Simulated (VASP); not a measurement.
# NaF (Villiaumite): NMR shieldings

Aim: NMR shielding tensors and field gradients of NaF (Villiaumite). The cell is of the rock-salt type, one of the forms listed for this formula, which need not be the common one. The start is a cell from a database of measured crystal structures.

Method: PBE; plane waves and PAW (Na_pv, F), in the first sound run; inputs show where later runs differ, in VASP 6.6.1.

## (1) Starting point

The structure is cubic, space group Fm-3m (No. 225). The conventional cell has a = 4.640 Å, b = 4.640 Å, c = 4.640 Å, α = 90.00°, β = 90.00°, γ = 90.00°. Na has 6 F at 2.32 Å nearest. Nearest to F lie 6 Na at 2.32 Å. Farther neighbours and most contacts between anions are not listed.

Structure file:

```cif
data_structure
_symmetry_space_group_name_H-M 'P 1'
_symmetry_Int_Tables_number 1
_cell_length_a 3.2810
_cell_length_b 3.2810
_cell_length_c 3.2810
_cell_angle_alpha 60.000
_cell_angle_beta 60.000
_cell_angle_gamma 60.000
_cell_volume 24.97
loop_
_atom_site_label
_atom_site_type_symbol
_atom_site_fract_x
_atom_site_fract_y
_atom_site_fract_z
_atom_site_occupancy
Na1 Na 0.00000 0.00000 0.00000 1
F2 F 0.50000 0.50000 0.50000 1
```

## (2) Ground state

A ground-state run shows first whether the cell has a gap, which the next steps need; its size sets how fine their mesh has to be.

Contents of INCAR:

```
SYSTEM = NaF
PREC = Accurate
ENCUT = 520
EDIFF = 1E-07
NELM = 100
ISMEAR = 0
SIGMA = 0.01
LREAL = .FALSE.
ALGO = Normal
GGA = PE
NBANDS = 13
LORBIT = 11
LWAVE = .FALSE.
LCHARG = .FALSE.
KPAR = 2
```

Contents of POSCAR:

```
NaF
1.0
    0.0000000000      2.3200000000      2.3200000000
    2.3200000000      0.0000000000      2.3200000000
    2.3200000000      2.3200000000      0.0000000000
Na F
1 1
Direct
    0.0000000000      0.0000000000      0.0000000000
    0.5000000000      0.5000000000      0.5000000000
```

Contents of KPOINTS:

```
Automatic mesh
0
Gamma
7 7 7
0 0 0
```

PAW data sets: Na_pv and F (PBE family, release 64).

On the command line:

```sh
> mpirun -np 2 vasp_std
```

Log:

```text
[banner, memory and clock lines left out]
running    2 mpi-ranks, on    1 nodes
 distrk:  each k-point on    1 cores,    2 groups
 distr:  one band on    1 cores,    1 groups

 POSCAR found type information on POSCAR NaF
 POSCAR found :  2 types and       2 ions
 LDA part: xc-table for (Slater+PW92), standard interpolation
 POSCAR, INCAR and KPOINTS ok, starting setup
 FFT: planning ... GRIDC
 FFT: planning ... GRID_SOFT
 FFT: planning ... GRID
 WAVECAR not read
 entering main loop
       N       E                     dE             d eps       ncg     rms          rms(c)
DAV:   1     0.113868635920E+03    0.11387E+03   -0.79738E+03   520   0.132E+03
DAV:   2    -0.347325067374E+01   -0.11734E+03   -0.10821E+03   568   0.346E+02
DAV:   3    -0.940904427643E+01   -0.59358E+01   -0.59229E+01   620   0.763E+01
DAV:   4    -0.945845880439E+01   -0.49415E-01   -0.49411E-01   570   0.740E+00
DAV:   5    -0.945897925897E+01   -0.52045E-03   -0.52045E-03   645   0.789E-01    0.542E+00
DAV:   6    -0.857094436207E+01    0.88803E+00   -0.32752E+00   595   0.159E+01    0.183E+00
DAV:   7    -0.856075433356E+01    0.10190E-01   -0.28128E-02   560   0.215E+00    0.105E+00
DAV:   8    -0.856216172111E+01   -0.14074E-02   -0.28840E-02   525   0.364E+00    0.140E-01
DAV:   9    -0.856286806257E+01   -0.70634E-03   -0.40265E-03   600   0.608E-01    0.114E-01
DAV:  10    -0.856277801380E+01    0.90049E-04   -0.68350E-04   535   0.316E-01    0.134E-02
DAV:  11    -0.856277643870E+01    0.15751E-05   -0.22578E-05   615   0.748E-02    0.287E-03
DAV:  12    -0.856277675840E+01   -0.31971E-06   -0.13970E-06   545   0.156E-02    0.205E-03
DAV:  13    -0.856277658187E+01    0.17654E-06   -0.32246E-07   545   0.522E-03    0.594E-04
DAV:  14    -0.856277653585E+01    0.46019E-07   -0.25779E-08   325   0.247E-03
   1 F= -.85627765E+01 E0= -.85627765E+01  d E =-.264745E-18
```

Elapsed: 3.2 s, on 2 MPI ranks of Intel Xeon 6975P-C (Granite Rapids), shared host; peak memory 0.24 GiB; 4.7 s of CPU time.

The logs omit lines about the potential files and the build; timing stands in the text.

Parts of OUTCAR (step 2):

```text
ion  position               nearest neighbor table
   1  0.000  0.000  0.000-   2 2.32   2 2.32   2 2.32   2 2.32   2 2.32   2 2.32
   2  0.500  0.500  0.500-   1 2.32   1 2.32   1 2.32   1 2.32   1 2.32   1 2.32

  LATTYP: Found a face centered cubic cell.
 ALAT       =     4.6400000000

 Subroutine GETGRP returns: Found 48 space group operations
 (whereof 48 operations were pure point group operations)

The static configuration has the point symmetry O_h .

 Found     20 irreducible k-points:

   k-points           NKPTS =     20   k-points in BZ     NKDIM =     20   number of bands    NBANDS=     13

   dimension x,y,z NGX =    24 NGY =   24 NGZ =   24
   dimension x,y,z NGXF=    48 NGYF=   48 NGZF=   48

   ENCUT  =  520.0 eV  38.22 Ry    6.18 a.u.   6.10  6.10  6.10*2*pi/ulx,y,z

   NELECT =      14.0000    total number of electrons

 k-points in reciprocal lattice and weights: Automatic mesh
   0.00000000  0.00000000  0.00000000       0.003
   0.14285714  0.00000000  0.00000000       0.023
   0.28571429  0.00000000  0.00000000       0.023
   0.42857143  0.00000000  0.00000000       0.023
   0.14285714  0.14285714  0.00000000       0.017
   0.28571429  0.14285714  0.00000000       0.070
   0.42857143  0.14285714  0.00000000       0.070
  -0.42857143  0.14285714  0.00000000       0.070
  -0.28571429  0.14285714  0.00000000       0.070
[...]
-0.42857143  0.42857143  0.14285714       0.070
  -0.28571429  0.42857143  0.14285714       0.070

 average (electrostatic) potential at core
       1 -46.9119       2 -77.4413

 E-fermi :  -2.0436

 k-point     1 :       0.0000    0.0000    0.0000
  band No.  band energies     occupation
    ...
      3     -21.0593      2.00000
      4     -21.0593      2.00000
      5      -2.1010      2.00000
      6      -2.1010      2.00000
      7      -2.1010      2.00000
      8       4.1776      0.00000
      9      16.8475      0.00000
     10      16.8475      0.00000
     11      16.8476      0.00000
     12      19.7029      0.00000
    ...

 k-point     2 :       0.1429    0.0000    0.0000
  band No.  band energies     occupation
    ...
      3     -21.0616      2.00000
      4     -20.7906      2.00000
      5      -2.4727      2.00000
      6      -2.1495      2.00000
      7      -2.1494      2.00000
      8       4.8760      0.00000
      9      14.7965      0.00000
     10      17.1503      0.00000
     11      17.1504      0.00000
     12      21.1749      0.00000
    ...

 k-point     3 :       0.2857    0.0000    0.0000
  band No.  band energies     occupation
    ...
      3     -21.0667      2.00000
      4     -20.4891      2.00000
      5      -3.1580      2.00000
      6      -2.2566      2.00000
      7      -2.2566      2.00000
      8       6.4827      0.00000
      9      12.5063      0.00000
     10      17.7345      0.00000
     11      17.7345      0.00000
     12      20.5526      0.00000
    ...

  Total        0.2818902      0.2818902      0.2818902      0.0000000      0.0000000      0.0000000
  in kB       18.0840854     18.0840854     18.0840854      0.0000000      0.0000000      0.0000000
  external PRESSURE =      18.0840854 kB  Pullay stress =       0.0000000 kB

  energy-cutoff  :      520.00
  volume of cell :       24.97
      direct lattice vectors                 reciprocal lattice vectors
     0.000000000  2.320000000  2.320000000    -0.215517241  0.215517241  0.215517241
     2.320000000  0.000000000  2.320000000     0.215517241 -0.215517241  0.215517241
     2.320000000  2.320000000  0.000000000     0.215517241  0.215517241 -0.215517241

 POSITION                                       TOTAL-FORCE (eV/Angst)
 -----------------------------------------------------------------------------------
      0.00000      0.00000      0.00000         0.000000     -0.000000      0.000000
      2.32000      2.32000      2.32000         0.000000      0.000000      0.000000
 -----------------------------------------------------------------------------------
    total drift:                                0.000000     -0.000000      0.000000

  FREE ENERGIE OF THE ION-ELECTRON SYSTEM (eV)
  ---------------------------------------------------
  free  energy   TOTEN  =        -8.5627765358 eV

  energy  without entropy=       -8.5627765358  energy(sigma->0) =       -8.56277654

 total charge
# of ion       s       p       d       tot
------------------------------------------
    1        0.050   5.994   0.000   6.044
    2        1.729   4.381   0.000   6.110
--------------------------------------------------
tot          1.778  10.375   0.000  12.154

[... 3 further parts left out ...]
```

The gap is read on the k-mesh alone, so it is an upper bound where the band edges lie off the mesh.

Numbers from this step:

```
free energy (TOTEN)            : -8.563 eV
Fermi energy                   : -2.044 eV
pressure                       : 1.808 GPa
gap on the k-mesh              : 6.279 eV
least direct gap on the k-mesh : 6.279 eV
```

The cell has a gap of 6.28 eV on this mesh.

[end of part 1 of 3]

[Lines on the potential files, build, host, timing and source positions are cut from VASP's logs without a mark.]

[Logs are printed without paths, hosts, clocks, repeated set-up lines and the standing remarks that a program may print on its own settings, such as how far it seeks lower states.]

[Hosts, paths, dates, database ids (printed as entryN), source tags and the programs' standing remarks are cut or masked in the printed files.]
